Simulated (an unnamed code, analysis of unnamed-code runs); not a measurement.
# Migration in SnO2 (P4_2/mnm): Be_i hop between interstitial places, charge 0, part 3 of 5

How high is the barrier when Be changes place in SnO2 (P4_2/mnm)? The case: Be_i hop between interstitial places, charge 0, in a cell of 72 host atoms with 1 Be put in.

unnamed code; plane-wave PAW DFT, PBEsol; nudged elastic band between two relaxed defect structures; PAW set soft_1.

So far: Set-up; Relaxation of the start point, charge 0; Relaxation of the end point, charge 0.

## (4) Nudged elastic band, charge 0

5 movable images are laid between the ends on a pair-potential path, which keeps atoms from colliding in the first guess. Each image feels the true force across the path and a spring force along it. The highest image is set to climb to the top of the path.

This step: plane-wave PAW DFT, PBEsol; nudged elastic band between two relaxed defect structures; PAW set soft_1.

Input file q0.neb/input.yaml:

```yaml
crystal:
  lattice:
    - [9.53562392, 0.0, 0.0]
    - [0.0, 9.53562392, 0.0]
    - [0.0, 0.0, 9.63570775]
  atoms:
    - { symbol: Sn, position: [0.24998743, 0.25077032, 0.16869137] }
    - { symbol: Sn, position: [0.00406232, 0.00233193, -0.00041702] }
    - { symbol: O, position: [0.09502957, 0.40135166, 0.16422629] }
    - { symbol: O, position: [0.4018407, 0.09761331, 0.16580772] }
    - { symbol: O, position: [0.15792633, 0.1540325, -0.00203448] }
    - { symbol: O, position: [0.34855746, 0.35276638, 0.00430862] }
    - { symbol: Sn, position: [0.24803748, 0.25417355, 0.49990814] }
    - { symbol: Sn, position: [0.00072552, 0.00041238, 0.33077497] }
    - { symbol: O, position: [0.09635285, 0.40809095, 0.50116081] }
    - { symbol: O, position: [0.39655314, 0.09675148, 0.50362352] }
    - { symbol: O, position: [0.15116808, 0.15533816, 0.33486345] }
    - { symbol: O, position: [0.34863484, 0.3474754, 0.33477518] }
    - { symbol: Sn, position: [0.26708735, 0.25241555, 0.83886918] }
    - { symbol: Sn, position: [0.00231747, -0.01635607, 0.66072096] }
    - { symbol: O, position: [0.0832471, 0.38191864, 0.82576738] }
    - { symbol: O, position: [0.40670598, 0.09496206, 0.83358759] }
    - { symbol: O, position: [0.13138922, 0.16763212, 0.67353646] }
    - { symbol: O, position: [0.34741353, 0.34750554, 0.66728853] }
    - { symbol: Sn, position: [0.24787974, 0.74646999, 0.16595349] }
    - { symbol: Sn, position: [-0.00381452, 0.49814291, -0.00045622] }
    - { symbol: O, position: [0.09741473, 0.90192139, 0.16483999] }
    - { symbol: O, position: [0.40338761, 0.59730356, 0.16889012] }
    - { symbol: O, position: [0.15355959, 0.64647757, -0.00450758] }
    - { symbol: O, position: [0.34560673, 0.84534057, 0.00085702] }
    - { symbol: Sn, position: [0.2555649, 0.74958429, 0.49671276] }
    - { symbol: Sn, position: [-0.00038054, 0.50004964, 0.33071752] }
    - { symbol: O, position: [0.10273373, 0.9021801, 0.49540273] }
    - { symbol: O, position: [0.40496404, 0.59555258, 0.49872248] }
    - { symbol: O, position: [0.15254425, 0.65199544, 0.33330625] }
    - { symbol: O, position: [0.34729648, 0.84710672, 0.33065892] }
    - { symbol: Sn, position: [0.25234615, 0.75019382, 0.83369761] }
    - { symbol: Sn, position: [-0.00205206, 0.51703196, 0.66060327] }
    - { symbol: O, position: [0.09748359, 0.90332815, 0.83236869] }
    - { symbol: O, position: [0.40303694, 0.59683767, 0.83299906] }
    - { symbol: O, position: [0.15507119, 0.65684449, 0.66556219] }
    - { symbol: O, position: [0.34686503, 0.84738231, 0.66661585] }
    - { symbol: Sn, position: [0.75035445, 0.24971767, 0.16863796] }
    - { symbol: Sn, position: [0.49954654, -0.00525989, 0.00267072] }
    - { symbol: O, position: [0.59850062, 0.40289682, 0.16579195] }
    - { symbol: O, position: [0.9052945, 0.09914775, 0.16438503] }
    - { symbol: O, position: [0.651894, 0.14766122, 0.00378819] }
    - { symbol: O, position: [0.8425402, 0.34636626, -0.00156808] }
    - { symbol: Sn, position: [0.75217951, 0.24621675, 0.49980305] }
    - { symbol: Sn, position: [0.49633214, 0.00256326, 0.33342457] }
    - { symbol: O, position: [0.60368948, 0.40369226, 0.50356927] }
    - { symbol: O, position: [0.90381095, 0.09228218, 0.50116927] }
    - { symbol: O, position: [0.65157505, 0.15304178, 0.33425603] }
    - { symbol: O, position: [0.84913497, 0.34509803, 0.33536139] }
    - { symbol: Sn, position: [0.73340937, 0.24811362, 0.83868605] }
    - { symbol: Sn, position: [0.50013526, -0.00203152, 0.66571235] }
    - { symbol: O, position: [0.59384286, 0.40556593, 0.83354872] }
    - { symbol: O, position: [0.91740127, 0.11864153, 0.82560729] }
    - { symbol: O, position: [0.65292862, 0.15298876, 0.66678796] }
    - { symbol: O, position: [0.86881312, 0.33289878, 0.67441354] }
    - { symbol: Sn, position: [0.75245607, 0.75402115, 0.16604998] }
    - { symbol: Sn, position: [0.50083325, 0.50570829, 0.00262219] }
    - { symbol: O, position: [0.59694738, 0.90322567, 0.16897093] }
    - { symbol: O, position: [0.9028158, 0.59852799, 0.16485728] }
    - { symbol: O, position: [0.65470019, 0.65513013, 0.00048369] }
    - { symbol: O, position: [0.84678891, 0.85387165, -0.00386294] }
    - { symbol: Sn, position: [0.74474569, 0.75097849, 0.4967581] }
    - { symbol: Sn, position: [0.50393502, 0.49798195, 0.33340328] }
    - { symbol: O, position: [0.59528015, 0.90498644, 0.49873976] }
    - { symbol: O, position: [0.89761526, 0.5984602, 0.49532016] }
    - { symbol: O, position: [0.65302316, 0.65345722, 0.330281] }
    - { symbol: O, position: [0.84775774, 0.84852478, 0.33381426] }
    - { symbol: Sn, position: [0.74797005, 0.75027847, 0.83377435] }
    - { symbol: Sn, position: [0.50022089, 0.50251522, 0.66565034] }
    - { symbol: O, position: [0.59728867, 0.90354796, 0.83301659] }
    - { symbol: O, position: [0.90278134, 0.59709889, 0.83243205] }
    - { symbol: O, position: [0.65337826, 0.65322112, 0.66616987] }
    - { symbol: O, position: [0.84523189, 0.84374429, 0.66619122] }
    - { symbol: Be, position: [0.00031505, 0.25046669, 0.75005417] }
basis:
  ecutwfc: 420
  xc_grid: 2
hamiltonian:
  xc: pbesol
  pseudopotentials: { kind: paw, paw: { folder: soft_1 }, xc_functional: pbe }
kpoints:
  mp_grid: { grid: [1, 1, 1], shift: [0.25, 0.25, 0.25] }
scf:
  occupations: { method: fixed }
  max_iter: 100
output:
  forces: true
neb:
  images: 5
  f_tol: 0.04
  climbing: true
  initial_path: idpp
  max_iterations: 45
  order_check: false
  final_atoms:
    - { symbol: Sn, position: [0.2499423, 0.25077424, 0.16341615] }
    - { symbol: Sn, position: [0.00068449, 0.00045635, 0.0015299] }
[... 4 atom lines left out ...]
    - { symbol: Sn, position: [0.26682262, 0.25239099, 0.49342357] }
[... 1 atom line left out ...]
    - { symbol: O, position: [0.08292076, 0.38183993, 0.50648674] }
[... 4 atom lines left out ...]
    - { symbol: Sn, position: [0.00232022, -0.01640367, 0.67158743] }
    - { symbol: O, position: [0.0967394, 0.40845459, 0.83111901] }
[... 1 atom line left out ...]
    - { symbol: O, position: [0.1313388, 0.16768382, 0.65780001] }
[... 14 atom lines left out ...]
    - { symbol: Sn, position: [-0.00199024, 0.51669627, 0.67147922] }
[... 10 atom lines left out ...]
    - { symbol: Sn, position: [0.73330729, 0.24802016, 0.4932343] }
[... 2 atom lines left out ...]
    - { symbol: O, position: [0.91706166, 0.11856838, 0.50631561] }
[... 2 atom lines left out ...]
    - { symbol: Sn, position: [0.75221435, 0.24631519, 0.83229803] }
[... 2 atom lines left out ...]
    - { symbol: O, position: [0.90377636, 0.09221832, 0.8310951] }
[... 1 atom line left out ...]
    - { symbol: O, position: [0.86908951, 0.33273454, 0.6586867] }
[... 18 atom lines left out ...]
    - { symbol: Be, position: [-3.321e-05, 0.24998546, 0.58212185] }
```

Run with:

```sh
$ dft run input.yaml --threads 4 --pin off --max-ram 8478MiB --backend cpu --events-out ev --progress --plain --runs-dir out
```

Numbers of over 12 decimals in the logs are rounded to 6 here.

The log of the run:

```text
[...]
Warning: neb: disabling space-group detection — the band's intermediate images generally break the endpoint symmetry, so the full k-mesh is solved, and no spatial operation symmetrises the density, except that a semilocal band can use its path's symmetry [...]
[...]
parallel-image band execution: 2 concurrent image workers
NEB image 0
Crystal: 73 atoms, lattice volume = 876.157 Å³
Basis set: ecut = 420 eV, 17081 PW (Γ), exchange–correlation on 128×128×144 points (8 copies of the dense FFT grid, shifted against one another)
Bands: 386, of which v1, the nominal top of the filled ones, is band 313 counted from 1 (312 counted from 0)
Symmetry: 1 space group operations
k-points: 1
[...]
SCF iter   1: F=—  HF=-169818.129947 eV  |F-HF|=—  |Δ(HF+E_count)|=         —  Δρ=6.86e-2  dr2=3.10e1  ethr=3.10e-3  ⟨swp⟩=4.0  Hψ=1237  notcnv=0  defer=71
[...]
SCF iter  11: F=-169810.998133 eV  HF=-169810.998133 eV  |F-HF|=4.37e-9  |Δ(HF+E_count)|=   1.15e-7  Δρ=2.97e-6  dr2=6.38e-8  ethr=1.60e-11  ⟨swp⟩=3.0  Hψ=1255  notcnv=0
SCF 1 converged in 11 iterations: F = -169810.998133 eV  dr2 = 6.38e-8
[...]
NSCF: frozen V_eff on 1 k-points
NEB image 6
SCF iter   1: F=—  HF=-169818.131346 eV  |F-HF|=—  |Δ(HF+E_count)|=         —  Δρ=6.86e-2  dr2=3.10e1  ethr=3.10e-3  ⟨swp⟩=4.0  Hψ=1237  notcnv=0  defer=71
[...]
SCF iter  11: F=-169810.997988 eV  HF=-169810.997988 eV  |F-HF|=3.99e-9  |Δ(HF+E_count)|=   1.14e-7  Δρ=2.97e-6  dr2=6.40e-8  ethr=1.60e-11  ⟨swp⟩=3.0  Hψ=1291  notcnv=0
SCF 2 converged in 11 iterations: F = -169810.997988 eV  dr2 = 6.40e-8
[...]
NEB end point (image 0): max|allowed force component| = 7.439e-3 eV/Å (the criterion of neb.relax_end_points is 1.000e-2)
NEB end point (image 6): max|allowed force component| = 1.734e-2 eV/Å (the criterion of neb.relax_end_points is 1.000e-2)
NEB image 1
SCF iter   1: F=—  HF=-169817.678409 eV  |F-HF|=—  |Δ(HF+E_count)|=         —  Δρ=6.85e-2  dr2=3.08e1  ethr=3.10e-3  ⟨swp⟩=4.0  Hψ=1244  notcnv=0  defer=71
[...]
SCF iter  11: F=-169810.616315 eV  HF=-169810.616315 eV  |F-HF|=2.81e-8  |Δ(HF+E_count)|=   2.08e-7  Δρ=1.84e-6  dr2=2.58e-8  ethr=1.60e-11  ⟨swp⟩=3.0  Hψ=1358  notcnv=0
SCF 3 converged in 11 iterations: F = -169810.616315 eV  dr2 = 2.58e-8
NEB image 2
[...]
SCF iter   1: F=—  HF=-169817.067049 eV  |F-HF|=—  |Δ(HF+E_count)|=         —  Δρ=6.85e-2  dr2=3.08e1  ethr=3.10e-3  ⟨swp⟩=4.0  Hψ=1244  notcnv=0  defer=71
[...]
SCF iter  11: F=-169810.022716 eV  HF=-169810.022716 eV  |F-HF|=3.14e-8  |Δ(HF+E_count)|=   1.64e-7  Δρ=1.95e-6  dr2=2.92e-8  ethr=1.60e-11  ⟨swp⟩=3.0  Hψ=1358  notcnv=0
SCF 4 converged in 11 iterations: F = -169810.022716 eV  dr2 = 2.92e-8
NEB image 3
SCF iter   1: F=—  HF=-169816.798111 eV  |F-HF|=—  |Δ(HF+E_count)|=         —  Δρ=6.86e-2  dr2=3.08e1  ethr=3.10e-3  ⟨swp⟩=4.0  Hψ=1244  notcnv=0  defer=71
[...]
SCF iter  11: F=-169809.753666 eV  HF=-169809.753666 eV  |F-HF|=3.00e-8  |Δ(HF+E_count)|=   1.85e-7  Δρ=1.90e-6  dr2=2.78e-8  ethr=1.60e-11  ⟨swp⟩=3.0  Hψ=1358  notcnv=0
SCF 5 converged in 11 iterations: F = -169809.753666 eV  dr2 = 2.78e-8
NEB image 4
SCF iter   1: F=—  HF=-169817.068346 eV  |F-HF|=—  |Δ(HF+E_count)|=         —  Δρ=6.85e-2  dr2=3.08e1  ethr=3.10e-3  ⟨swp⟩=4.0  Hψ=1244  notcnv=0  defer=71
[...]
SCF iter  11: F=-169810.023340 eV  HF=-169810.023340 eV  |F-HF|=3.14e-8  |Δ(HF+E_count)|=   1.58e-7  Δρ=1.95e-6  dr2=2.92e-8  ethr=1.60e-11  ⟨swp⟩=3.0  Hψ=1358  notcnv=0
SCF 6 converged in 11 iterations: F = -169810.023340 eV  dr2 = 2.92e-8
NEB image 5
SCF iter   1: F=—  HF=-169817.677606 eV  |F-HF|=—  |Δ(HF+E_count)|=         —  Δρ=6.85e-2  dr2=3.09e1  ethr=3.10e-3  ⟨swp⟩=4.0  Hψ=1238  notcnv=0  defer=71
[...]
SCF iter  11: F=-169810.616419 eV  HF=-169810.616419 eV  |F-HF|=2.78e-8  |Δ(HF+E_count)|=   2.04e-7  Δρ=1.83e-6  dr2=2.57e-8  ethr=1.60e-11  ⟨swp⟩=3.0  Hψ=1358  notcnv=0
SCF 7 converged in 11 iterations: F = -169810.616419 eV  dr2 = 2.57e-8
NEB iter   1: max|band force component| = 1.546e0 eV/Å  barrier→ = 1.2445 eV  barrier← = 1.2443 eV  Δτ_max = 0.1064 Å  (77 SCF iters)
NEB image 1
[...]
iter 1 solved again at ethr=7.73e-6 eV; its pass at ethr=3.10e-3 eV (dr2=4.84e-2 eV) is discarded
[...]
SCF iter   9: F=-169810.760221 eV  HF=-169810.760221 eV  |F-HF|=1.14e-9  |Δ(HF+E_count)|=   1.63e-8  Δρ=1.30e-6  dr2=1.29e-8  ethr=1.60e-11  ⟨swp⟩=4.0  Hψ=1160  notcnv=0
SCF 8 converged in 9 iterations: F = -169810.760221 eV  dr2 = 1.29e-8
NEB image 2
[...]
SCF iter   9: F=-169810.287059 eV  HF=-169810.287059 eV  |F-HF|=3.43e-9  |Δ(HF+E_count)|=   3.54e-8  Δρ=1.62e-6  dr2=2.02e-8  ethr=1.60e-11  ⟨swp⟩=3.0  Hψ=1332  notcnv=0
SCF 9 converged in 9 iterations: F = -169810.287059 eV  dr2 = 2.02e-8
NEB image 3
[...]
SCF iter   9: F=-169810.042131 eV  HF=-169810.042131 eV  |F-HF|=2.71e-9  |Δ(HF+E_count)|=   3.06e-8  Δρ=1.77e-6  dr2=2.42e-8  ethr=1.60e-11  ⟨swp⟩=3.0  Hψ=1337  notcnv=0
SCF 10 converged in 9 iterations: F = -169810.042131 eV  dr2 = 2.42e-8
NEB image 4
[...]
SCF iter   9: F=-169810.288042 eV  HF=-169810.288042 eV  |F-HF|=3.32e-9  |Δ(HF+E_count)|=   3.59e-8  Δρ=1.64e-6  dr2=2.06e-8  ethr=1.60e-11  ⟨swp⟩=3.0  Hψ=1339  notcnv=0
SCF 11 converged in 9 iterations: F = -169810.288042 eV  dr2 = 2.06e-8
NEB image 5
[...]
SCF iter   9: F=-169810.760996 eV  HF=-169810.760996 eV  |F-HF|=1.72e-9  |Δ(HF+E_count)|=   1.46e-8  Δρ=1.32e-6  dr2=1.34e-8  ethr=1.60e-11  ⟨swp⟩=4.0  Hψ=1160  notcnv=0
SCF 12 converged in 9 iterations: F = -169810.760996 eV  dr2 = 1.34e-8
NEB iter   2: max|band force component| = 7.446e-1 eV/Å  barrier→ = 0.9560 eV  barrier← = 0.9559 eV  Δτ_max = 0.0573 Å  (45 SCF iters)
NEB image 1
[...]
SCF iter   8: F=-169810.811099 eV  HF=-169810.811099 eV  |F-HF|=3.76e-8  |Δ(HF+E_count)|=   6.92e-8  Δρ=2.89e-6  dr2=6.59e-8  ethr=1.60e-11  ⟨swp⟩=4.0  Hψ=1161  notcnv=0
SCF 13 converged in 8 iterations: F = -169810.811099 eV  dr2 = 6.59e-8
NEB image 2
[...]
SCF iter   8: F=-169810.342227 eV  HF=-169810.342227 eV  |F-HF|=4.48e-8  |Δ(HF+E_count)|=   6.74e-8  Δρ=3.00e-6  dr2=6.70e-8  ethr=1.60e-11  ⟨swp⟩=4.0  Hψ=1161  notcnv=0
SCF 14 converged in 8 iterations: F = -169810.342227 eV  dr2 = 6.70e-8
NEB image 3
[...]
SCF iter   7: F=-169810.422904 eV  HF=-169810.422904 eV  |F-HF|=9.14e-9  |Δ(HF+E_count)|=   1.65e-8  Δρ=1.81e-6  dr2=2.61e-8  ethr=1.60e-11  ⟨swp⟩=3.0  Hψ=1326  notcnv=0
SCF 57 converged in 7 iterations: F = -169810.422904 eV  dr2 = 2.61e-8
NEB image 5
[...]
SCF iter   7: F=-169810.822610 eV  HF=-169810.822610 eV  |F-HF|=8.09e-9  |Δ(HF+E_count)|=   1.94e-8  Δρ=1.38e-6  dr2=1.60e-8  ethr=1.60e-11  ⟨swp⟩=3.0  Hψ=1312  notcnv=0
SCF 58 converged in 7 iterations: F = -169810.822610 eV  dr2 = 1.60e-8
NEB image 1
[...]
NEB image 2
[...]
NEB image 4
[...]
NEB image 5
[...]
NEB image 3
[...]
the band table was solved once a step of the walk had ended and its energy, with any forces and stress, was formed, with the checks that follow a solve (1666 applications of the Hamiltonian). They found nothing against the state; [...]
NEB iter  12: max|band force component| = 2.236e-2 eV/Å  barrier→ = 0.7233 eV  barrier← = 0.7231 eV  CI = image 3  Δτ_max = 0.0000 Å  (35 SCF iters)
SCF converged after 7 iterations
Free energy (F): -169810.274868 eV
[...]
Internal energy: -169810.274868 eV  (E = F + TS)
E sigma→0 (E₀):  -169810.274868 eV
Fermi energy:    11.242099 eV
[...]
--- Forces (eV/Å), atoms counted from 1 ---
  atom   1  Sn     0.00934429    -0.00670600     0.00127232
  atom   2  Sn     0.00071350     0.00160958     0.00045882
  [... 6 atoms left out ...]
  atom   9  O     -0.00335057    -0.00644972     0.00388291
  [... 4 atoms left out ...]
  atom  14  Sn     0.00049697    -0.00429616    -0.00052754
  atom  15  O     -0.00023743    -0.01266690    -0.01010177
  [... 1 atom left out ...]
  atom  17  O      0.00095689     0.02211040    -0.00268363
  [... 14 atoms left out ...]
  atom  32  Sn     0.00315440     0.01102517    -0.00254258
  [... 10 atoms left out ...]
  atom  43  Sn     0.00073571    -0.00335313     0.00293648
  [... 2 atoms left out ...]
  atom  46  O      0.00041660     0.00623297     0.00750436
  [... 5 atoms left out ...]
  atom  52  O      0.00046574     0.00486463    -0.00548535
  [... 1 atom left out ...]
  atom  54  O      0.00029513    -0.01114242    -0.00130409
  [... 18 atoms left out ...]
  atom  73  Be     0.00575580    -0.00783560     0.00645730
  max |Σ_I F_I| component: 1.63e-5 eV/Å
--- Band table (eV) ---
[...]
this run last wrote the band of iteration 12 to <dir>; this run last wrote the band within `neb.f_tol` of iteration 10 to <dir>
--- NEB band (7 images, 12 band iterations, 469 SCF iterations) ---
  forward barrier  = 0.723266 eV
  backward barrier = 0.723121 eV
  climbing image's point = of an order that was not read
  energies are F+E_penalty+E_count in eV, relative to image 0
  image     s (Å)  Δ vs image 0  max|band force component| (eV/Å)
      0    0.0000      0.000000                                 —
      1    0.4399      0.313518                          1.063e-2
      2    0.8797      0.704921                          1.797e-2
  *   3    1.3196      0.723266                          2.219e-2
      4    1.6579      0.575229                          2.236e-2
      5    1.9959      0.175523                          1.526e-2
      6    2.3341      0.000145                                 —
  climbing-image geometry (image 3):
  cell:  # Å, volume = 876.1568 Å³
    - [9.53562392, 0.0, 0.0]
    - [0.0, 9.53562392, 0.0]
    - [0.0, 0.0, 9.63570775]
  atoms:
    - { symbol: Sn, position: [0.249521, 0.248846, 0.165714] }
    - { symbol: Sn, position: [0.000759, 0.000206, -2.769477882548391e-5] }
    - { symbol: O, position: [0.096944, 0.400531, 0.166839] }
    - { symbol: O, position: [0.401879, 0.097568, 0.166544] }
    - { symbol: O, position: [0.151158, 0.156449, -0.002916] }
    - { symbol: O, position: [0.346046, 0.350715, 0.000609] }
    - { symbol: Sn, position: [0.260118, 0.251979, 0.495127] }
    - { symbol: Sn, position: [0.001068, 0.000930, 0.333450] }
    - { symbol: O, position: [0.084228, 0.389534, 0.521421] }
    - { symbol: O, position: [0.401233, 0.094124, 0.498974] }
    - { symbol: O, position: [0.152902, 0.155884, 0.334737] }
    - { symbol: O, position: [0.346492, 0.351522, 0.330940] }
    - { symbol: Sn, position: [0.255064, 0.253533, 0.835628] }
    - { symbol: Sn, position: [-0.001184, -0.014110, 0.667067] }
    - { symbol: O, position: [0.085252, 0.395018, 0.812543] }
    - { symbol: O, position: [0.398817, 0.095323, 0.832605] }
    - { symbol: O, position: [0.134700, 0.164422, 0.664616] }
    - { symbol: O, position: [0.351197, 0.343099, 0.666105] }
    - { symbol: Sn, position: [0.246216, 0.743869, 0.166276] }
    - { symbol: Sn, position: [0.000380, 0.494751, -0.000757] }
    - { symbol: O, position: [0.096778, 0.900697, 0.166743] }
    - { symbol: O, position: [0.402325, 0.595347, 0.165876] }
    - { symbol: O, position: [0.154349, 0.646324, -0.005280] }
    - { symbol: O, position: [0.347272, 0.845847, 0.003464] }
    - { symbol: Sn, position: [0.256421, 0.752273, 0.497590] }
    - { symbol: Sn, position: [-0.001370, 0.495624, 0.332950] }
    - { symbol: O, position: [0.100660, 0.903000, 0.498997] }
    - { symbol: O, position: [0.404422, 0.595516, 0.500181] }
    - { symbol: O, position: [0.154239, 0.645365, 0.337800] }
    - { symbol: O, position: [0.347323, 0.845189, 0.329723] }
    - { symbol: Sn, position: [0.257012, 0.752337, 0.835234] }
    - { symbol: Sn, position: [-0.010452, 0.539905, 0.668426] }
    - { symbol: O, position: [0.101317, 0.902953, 0.834244] }
    - { symbol: O, position: [0.404591, 0.595186, 0.832294] }
    - { symbol: O, position: [0.157605, 0.661099, 0.666057] }
    - { symbol: O, position: [0.350127, 0.848044, 0.666400] }
    - { symbol: Sn, position: [0.750019, 0.248266, 0.165901] }
    - { symbol: Sn, position: [0.498311, -0.000421, 0.001267] }
    - { symbol: O, position: [0.598877, 0.402507, 0.166270] }
    - { symbol: O, position: [0.904785, 0.097690, 0.166732] }
    - { symbol: O, position: [0.650780, 0.152050, -0.000110] }
    - { symbol: O, position: [0.848899, 0.342878, -0.001376] }
    - { symbol: Sn, position: [0.745517, 0.245603, 0.496897] }
    - { symbol: Sn, position: [0.499518, -0.002501, 0.330569] }
    - { symbol: O, position: [0.599644, 0.403175, 0.499619] }
    - { symbol: O, position: [0.905515, 0.098009, 0.504323] }
    - { symbol: O, position: [0.650937, 0.150961, 0.331214] }
    - { symbol: O, position: [0.847857, 0.343248, 0.334547] }
    - { symbol: Sn, position: [0.748488, 0.245866, 0.834729] }
    - { symbol: Sn, position: [0.499266, 0.001860, 0.666598] }
    - { symbol: O, position: [0.601469, 0.403374, 0.832106] }
    - { symbol: O, position: [0.903014, 0.093835, 0.829652] }
    - { symbol: O, position: [0.651274, 0.154922, 0.666125] }
    - { symbol: O, position: [0.863615, 0.337573, 0.665206] }
    - { symbol: Sn, position: [0.753637, 0.751347, 0.166326] }
    - { symbol: Sn, position: [0.502383, 0.500207, 0.000213] }
    - { symbol: O, position: [0.598496, 0.903294, 0.165640] }
    - { symbol: O, position: [0.904372, 0.595239, 0.166046] }
    - { symbol: O, position: [0.651000, 0.655007, 0.001942] }
    - { symbol: O, position: [0.846497, 0.849207, -0.001063] }
    - { symbol: Sn, position: [0.743507, 0.752407, 0.497094] }
    - { symbol: Sn, position: [0.502163, 0.501517, 0.331681] }
    - { symbol: O, position: [0.596200, 0.905991, 0.500310] }
    - { symbol: O, position: [0.897338, 0.599069, 0.492797] }
    - { symbol: O, position: [0.652026, 0.654952, 0.330659] }
    - { symbol: O, position: [0.846752, 0.849535, 0.334830] }
    - { symbol: Sn, position: [0.742518, 0.752809, 0.836235] }
    - { symbol: Sn, position: [0.502136, 0.499663, 0.666274] }
    - { symbol: O, position: [0.595358, 0.906313, 0.832716] }
    - { symbol: O, position: [0.895529, 0.599704, 0.842104] }
    - { symbol: O, position: [0.654663, 0.651696, 0.666142] }
    - { symbol: O, position: [0.850655, 0.834301, 0.666891] }
    - { symbol: Be, position: [0.023125, 0.287900, 0.650391] }
```

The job ended after 19 min (4 threads of Arm Neoverse V2, shared host; peak memory 3.9 GiB).

The path, image by image:

```csv
image,path (Å),energy (eV),"Be73: x, y, z (Å)"
0,0.000,0.0000,"0.003, 2.388, 7.227"
1,0.440,0.3135,"0.070, 2.511, 6.948"
2,0.880,0.7049,"0.186, 2.691, 6.645"
3,1.320,0.7233,"0.221, 2.745, 6.267"
4,1.658,0.5752,"0.133, 2.613, 6.026"
5,1.996,0.1755,"0.042, 2.469, 5.805"
6,2.334,0.0001,"0.000, 2.384, 5.609"
```

This step gave:

* free energy: -169810.2749 eV
* barrier forward: 0.7233 eV
* barrier backward: 0.7231 eV
* end less start: 1.45e-4 eV
* hop length: 1.618 Å

[end of part 3 of 5]

[Logs are printed without paths, hosts, clocks, repeated set-up lines and the standing remarks that a program may print on its own settings, such as how far it seeks lower states.]

[Hosts, paths, dates, database ids (printed as entryN), source tags and the programs' standing remarks are cut or masked in the printed files.]
